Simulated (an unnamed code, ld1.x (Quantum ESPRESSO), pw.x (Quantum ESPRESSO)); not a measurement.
Hf (Z = 72): does the PAW potential hold in the solid?

* Element: hafnium (Hf)
* Generator: ld1.x (Quantum ESPRESSO) 7.5
* Type: PAW
* Functional: PBEsol
* Relativity: scalar-relativistic
* Frozen core: [Kr] 4d10 4f14
* Valence charge: 12
* Reference configuration: 5s2 5p6 5d2 6s2 6p0
* Partial waves: 5s (bound): rcut 1.55, rcutus 1.85 bohr; 6s (bound): rcut 1.55, rcutus 1.85 bohr; 5p (bound): rcut 2.05, rcutus 2.30 bohr; 6p (bound, empty): rcut 2.05, rcutus 2.30 bohr; 5d (bound): rcut 2.80, rcutus 3.30 bohr; 5d channel at 0.2 Ry: rcut 2.80, rcutus 3.30 bohr
* Local potential: all-electron potential smoothed inside 2.70 bohr (lloc = -1)
* Core correction: Bessel-smoothed model core inside 1.05 bohr
* Augmentation charge: PSQ, inside the norm-conserving radii

Crystal test: diamond Hf in pw.x 7.5, no spin, 8³ k-points, Fermi–Dirac smearing 0.01 Ry, cutoffs 45/360 Ry. The reference is all-electron LAPW (unnamed code) with the same functional, mesh and smearing; V0 and B0 come from Birch–Murnaghan fits to the pressures at five volumes. Errors are pseudo minus all-electron; Δ is the rms difference of the E(V) curves that follow from these fits, minima aligned, over ±6 % about the mean V0. Mesh and smearing are coarse, so the numbers serve the comparison and aren't converged zero-temperature values; the lattice is a test structure that the element need not adopt.

All-electron: a0 = 6.385 Å (V0 = 32.54 Å³/atom), B0 = 29.5 GPa.

Task: How far does the potential miss the all-electron equation of state?

Result: mean pressure error (GPa): +0.52; a0 (Å): 6.416; a0 error (%): +0.48; B0 error (%): +12.8; Δ (meV/atom): 3.4. The largest radius (3.30 bohr) exceeds half the bond length (2.61 bohr), so the spheres overlap, which is one possible source of error among others. This is a poor potential for the solid. Atomic configuration tests: test run stopped at test 3 of 7 (negative rho).

| V (Å³/atom) | P all-electron (GPa) | P pseudo (GPa) |
| --- | --- | --- |
| 30.927 | 1.57 | 2.38 |
| 31.741 | 0.75 | 1.38 |
| 32.555 | -0.01 | 0.47 |
| 33.369 | -0.72 | -0.35 |
| 34.183 | -1.39 | -1.11 |

Task: At the middle volume, how do free energy and pressure move when the wave cutoff is lowered (ecutrho held at 360 Ry)?

Result:

```tsv
cutoff (Ry)	shift of F (meV/atom)	shift of P (GPa)
20	+292.8	-5.35
27	+27.5	-0.73
36	+6.7	-0.06
```

Input at the middle volume:

```
&control
  calculation='scf', prefix='x', pseudo_dir='./', outdir='./tmp', tstress=.true., disk_io='none'
/
&system
  ibrav=0, nat=2, ntyp=1, ecutwfc=45, ecutrho=360, nbnd=21,
  occupations='smearing', smearing='fd', degauss=0.01
/
&electrons
  conv_thr=1e-09, mixing_beta=0.4, electron_maxstep=70
/
ATOMIC_SPECIES
Hf 1.0 Hf.UPF
CELL_PARAMETERS angstrom
  0.00000000 3.19305133 3.19305133
  3.19305133 0.00000000 3.19305133
  3.19305133 3.19305133 0.00000000
ATOMIC_POSITIONS crystal
Hf 0.0000 0.0000 0.0000
Hf 0.2500 0.2500 0.2500
K_POINTS automatic
8 8 8 0 0 0
```

```bash
pw.x < Hf.scf.in > Hf.scf.out
```

Lines of the output:

```
Message from routine setup:
     using ibrav=0 with symmetry is DISCOURAGED, use correct ibrav instead
     lattice parameter (alat)  =       8.5334  a.u.
     unit-cell volume          =     439.3841 (a.u.)^3
     number of electrons       =        24.00
     number of Kohn-Sham states=           21
     kinetic-energy cutoff     =      45.0000  Ry
     charge density cutoff     =     360.0000  Ry
     scf convergence threshold =      1.0E-09
     Exchange-correlation= SLA  PW   PSX  PSC
     number of k points=    29  Fermi-Dirac smearing, width (Ry)=  0.0100
     iteration #  1     ecut=    45.00 Ry     beta= 0.40
     total energy              =   -1373.86831821 Ry
     estimated scf accuracy    <       0.07742506 Ry
     iteration #  2     ecut=    45.00 Ry     beta= 0.40
     total energy              =   -1373.86211752 Ry
     estimated scf accuracy    <       0.02313571 Ry
     iteration #  3     ecut=    45.00 Ry     beta= 0.40
     total energy              =   -1373.86334938 Ry
     estimated scf accuracy    <       0.00045065 Ry
     iteration #  4     ecut=    45.00 Ry     beta= 0.40
     total energy              =   -1373.86418562 Ry
     estimated scf accuracy    <       0.00065806 Ry
     iteration #  5     ecut=    45.00 Ry     beta= 0.40
     total energy              =   -1373.86379592 Ry
     estimated scf accuracy    <       0.00212212 Ry
     iteration #  6     ecut=    45.00 Ry     beta= 0.40
     total energy              =   -1373.86403384 Ry
     estimated scf accuracy    <       0.00004663 Ry
     iteration #  7     ecut=    45.00 Ry     beta= 0.40
     total energy              =   -1373.86404530 Ry
     estimated scf accuracy    <       0.00008883 Ry
     iteration #  8     ecut=    45.00 Ry     beta= 0.40
     total energy              =   -1373.86406269 Ry
     estimated scf accuracy    <       0.00003348 Ry
     [... 3 iterations left out ...]
     iteration # 12     ecut=    45.00 Ry     beta= 0.40
     total energy              =   -1373.86406691 Ry
     estimated scf accuracy    <       0.00000282 Ry
     iteration # 13     ecut=    45.00 Ry     beta= 0.40
     total energy              =   -1373.86406689 Ry
     estimated scf accuracy    <       0.00000130 Ry
     iteration # 14     ecut=    45.00 Ry     beta= 0.40
     total energy              =   -1373.86406726 Ry
     estimated scf accuracy    <       0.00000006 Ry
     iteration # 15     ecut=    45.00 Ry     beta= 0.40
     total energy              =   -1373.86406727 Ry
     estimated scf accuracy    <       0.00000004 Ry
     iteration # 16     ecut=    45.00 Ry     beta= 0.40
     total energy              =   -1373.86406729 Ry
     estimated scf accuracy    <       0.00000007 Ry
     iteration # 17     ecut=    45.00 Ry     beta= 0.40
     total energy              =   -1373.86406728 Ry
     estimated scf accuracy    <       0.00000007 Ry
     iteration # 18     ecut=    45.00 Ry     beta= 0.40
     total energy              =   -1373.86406727 Ry
     estimated scf accuracy    <       0.00000003 Ry
     iteration # 19     ecut=    45.00 Ry     beta= 0.40
     the Fermi energy is     8.2443 ev
!    total energy              =   -1373.86406728 Ry
     estimated scf accuracy    <          8.8E-10 Ry
     smearing contrib. (-TS)   =      -0.02080886 Ry
     convergence has been achieved in  19 iterations
          total   stress  (Ry/bohr**3)                   (kbar)     P=        4.72
     Message from routine punch:
     Nothing written, as per user request (disk_io='none')
```

The run at the middle volume (29 k-points, 19 iterations) took about 40 s on one core of a shared host (Intel(R) Xeon(R) 6975P-C, 192 threads, 378 GiB, load 71).
